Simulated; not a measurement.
Theory: DFT PBE, scalar-relativistic, plane waves, PAW. Settings: cutoff 420 eV, Γ-centred meshes spaced at most about 0.3 Å⁻¹ (2π included), Gaussian smearing. No spin polarisation.

Temperature and zero-point effects are left out.

Two forms of Ga2Te2O were relaxed alike.

A.

```cif
data_structure
_symmetry_space_group_name_H-M 'P-3m1'
_symmetry_Int_Tables_number 164
_cell_length_a 4.1705
_cell_length_b 4.1705
_cell_length_c 10.0916
_cell_angle_alpha 90.000
_cell_angle_beta 90.000
_cell_angle_gamma 120.000
_cell_volume 152.01
loop_
_atom_site_label
_atom_site_type_symbol
_atom_site_symmetry_multiplicity
_atom_site_Wyckoff_symbol
_atom_site_fract_x
_atom_site_fract_y
_atom_site_fract_z
_atom_site_occupancy
Ga1 Ga 2 c 0.00000 0.00000 0.17561 1
Te1 Te 2 d 0.66667 0.33333 0.70505 1
O1 O 1 a 0.00000 0.00000 0.00000 1
```

B.

```cif
data_structure
_symmetry_space_group_name_H-M 'Cmc2_1'
_symmetry_Int_Tables_number 36
_cell_length_a 11.5850
_cell_length_b 7.2602
_cell_length_c 6.8661
_cell_angle_alpha 90.000
_cell_angle_beta 90.000
_cell_angle_gamma 90.000
_cell_volume 577.50
loop_
_atom_site_label
_atom_site_type_symbol
_atom_site_symmetry_multiplicity
_atom_site_Wyckoff_symbol
_atom_site_fract_x
_atom_site_fract_y
_atom_site_fract_z
_atom_site_occupancy
Ga1 Ga 8 b 0.64075 0.66537 0.76887 1
Te1 Te 8 b 0.65703 0.30782 0.66229 1
O1 O 4 a 0.50000 0.74860 0.69069 1
```

**Question.** Which is lower in energy, and by how much?

**Answer.** A is lower, by 41 meV/atom. A has space group P-3m1 (No. 164), 30.4 Å³/atom and a gap of 1.37 eV on its mesh; B has space group Cmc2_1 (No. 36), 28.9 Å³/atom and a gap of 1.51 eV. Counting O or Te atoms around Ga (for each partner element, those within 1.25 times its shortest distance or 1.15 times the sum of covalent radii, where it is the nearest in units of that sum or under 1.3), A and B both have Ga 4. Both come from invented guesses.

Weakly bound directions are ill-defined at this level, which has no dispersion term (P-3m1), and this can change margins and order among such cells. Spin–orbit coupling, which can matter for Te, is left out. Kohn–Sham gaps at this level usually fall short of measured ones. The missing spin–orbit coupling can work the other way here. Cells relaxed within their symmetry can be saddle points.
